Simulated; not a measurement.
# Harmonic thermodynamics of MgO

Level of theory: DFT PBE, scalar-relativistic, plane waves, PAW. Cutoff 420 eV, 12×12×12 k-points (Γ-centred), fixed occupations. No spin polarisation. Phonons by linear response, acoustic sum rule imposed.

Equilibrium structure at this level:
Space group Fm-3m (No. 225). a = 4.254 Å, b = 4.254 Å, c = 4.254 Å, α = 90.00°, β = 90.00°, γ = 90.00°
| atom | site | symmetry | x | y | z |
| --- | --- | --- | --- | --- | --- |
| Mg | 4b | m-3m | 0.5000 | 0.0000 | 0.0000 |
| O | 4a | m-3m | 0.0000 | 0.0000 | 0.0000 |

The cell has the rock salt type, in a space group that the Crystallography Open Database lists for this formula; it was reached from a generator's guess.

Force constants from linear response on a 4×4×4 q mesh, interpolated to a fine mesh.

Phonon density of states, in bins of 10 cm⁻¹:
```
bin centre (cm⁻¹)  share of modes (%)
                5                 0.0
               15                 0.0
               25                 0.0
               35                 0.0
               45                 0.0
               55                 0.0
               65                 0.1
               75                 0.1
               85                 0.1
               95                 0.1
              105                 0.1
              115                 0.2
              125                 0.2
              135                 0.3
              145                 0.3
              155                 0.4
              165                 0.5
              175                 0.5
              185                 0.6
              195                 0.8
              205                 0.9
              215                 1.1
              225                 1.3
              235                 1.6
              245                 2.0
              255                 2.8
              265                 3.5
              275                 3.9
              285                 3.6
              295                 2.5
              305                 2.0
              315                 1.8
              325                 1.6
              335                 1.5
              345                 3.4
              355                 4.7
              365                 4.5
              375                 4.7
              385                 5.6
              395                 6.1
              405                 5.4
              415                 4.3
              425                 1.7
              435                 1.6
              445                 1.7
              455                 2.1
              465                 1.6
              475                 0.8
              485                 0.6
              495                 1.0
              505                 1.4
              515                 1.8
              525                 1.9
              535                 1.5
              545                 1.4
              555                 1.1
              565                 1.0
              575                 0.9
              585                 0.8
              595                 0.7
              605                 0.7
              615                 0.6
              625                 0.5
              635                 0.5
              645                 0.4
              655                 0.3
              665                 0.3
              675                 0.1
```

Question: Give the zero-point energy per atom.

Answer: 70.0 meV.

Question: How large are the vibrational entropy and heat capacity at 300 K?

Answer: S = 1.77 k_B and C_V = 2.28 k_B per atom, 76 % of the Dulong–Petit value.

Question: Tabulate them against temperature.

Answer:
| T (K) | F_vib (meV/atom) | S (k_B/atom) | C_V (k_B/atom) |
| --- | --- | --- | --- |
| 100 | 69.6 | 0.19 | 0.55 |
| 200 | 64.9 | 0.95 | 1.70 |
| 300 | 53.1 | 1.77 | 2.28 |
| 400 | 34.7 | 2.47 | 2.56 |
| 500 | 10.8 | 3.06 | 2.71 |
| 600 | -17.7 | 3.56 | 2.79 |
| 700 | -50.3 | 3.99 | 2.84 |
| 800 | -86.4 | 4.38 | 2.88 |
| 900 | -125.6 | 4.72 | 2.90 |
| 1000 | -167.6 | 5.02 | 2.92 |

Timing: the PBE phonon run behind this took 4.6 min on one thread of Arm Neoverse V2, with a peak memory of 1.1 GiB. Launch command: `dft run input.yaml --threads 1 --pin off --max-ram 2048MiB --backend cpu --events-out ev --progress --plain --runs-dir out`. The host was shared, and the program was a development build.
